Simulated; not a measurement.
## LiBr: relaxed-ion elastic tensor

All numbers below come from DFT PBE, scalar-relativistic, plane waves, PAW. Plane waves to 420 eV; Γ-centred k mesh 4×6×4; fixed occupations. No spin polarisation.

The cell, relaxed at this level:
```yaml
crystal:
  lattice:
    - [7.79342, 0.00000, 0.00000]
    - [0.00000, 3.89709, 0.00000]
    - [0.00000, 0.00000, 5.51086]
  atoms:
    - { symbol: Li, position: [0.12500, 0.75000, 0.25004] }
    - { symbol: Li, position: [0.87500, 0.25000, 0.74996] }
    - { symbol: Li, position: [0.62500, 0.75000, 0.24996] }
    - { symbol: Li, position: [0.37500, 0.25000, 0.75004] }
    - { symbol: Br, position: [0.12500, 0.75000, 0.75000] }
    - { symbol: Br, position: [0.87500, 0.25000, 0.25000] }
    - { symbol: Br, position: [0.62500, 0.75000, 0.75000] }
    - { symbol: Br, position: [0.37500, 0.25000, 0.25000] }
```

The cell has the rock salt type, in a space group that the Crystallography Open Database lists for this formula; it was reached from a generator's guess.

Question: Give the relaxed-ion elastic constants (GPa, Voigt order xx yy zz yz xz xy, on the Cartesian axes of the cell above).

Answer:
```
49.0 10.6 17.6  0.0  0.0  0.0
10.6 49.1 17.6  0.0  0.0  0.0
17.6 17.6 42.0  0.0  0.0  0.0
 0.0  0.0  0.0 19.2  0.0  0.0
 0.0  0.0  0.0  0.0 19.2  0.0
 0.0  0.0  0.0  0.0  0.0 12.2
```

Question: Is the crystal stable against homogeneous strain?

Answer: Yes: the least eigenvalue of the tensor is 12.2 GPa.

Question: And the moduli of a polycrystal (Hill averages)?

Answer: B = 26 GPa, G = 16 GPa, E = 40 GPa, ν = 0.24.

Cost: the PBE elastic-constant run behind this (8 atoms in its input) needed 5.9 min of wall time on one thread of Arm Neoverse V1, with a peak memory of 0.51 GiB. The command was `dft run input.yaml --threads 1 --pin off --max-ram 2560MiB --backend cpu --events-out ev --progress --plain --runs-dir out`. The host was shared, so the time is rough. The program was a development build.
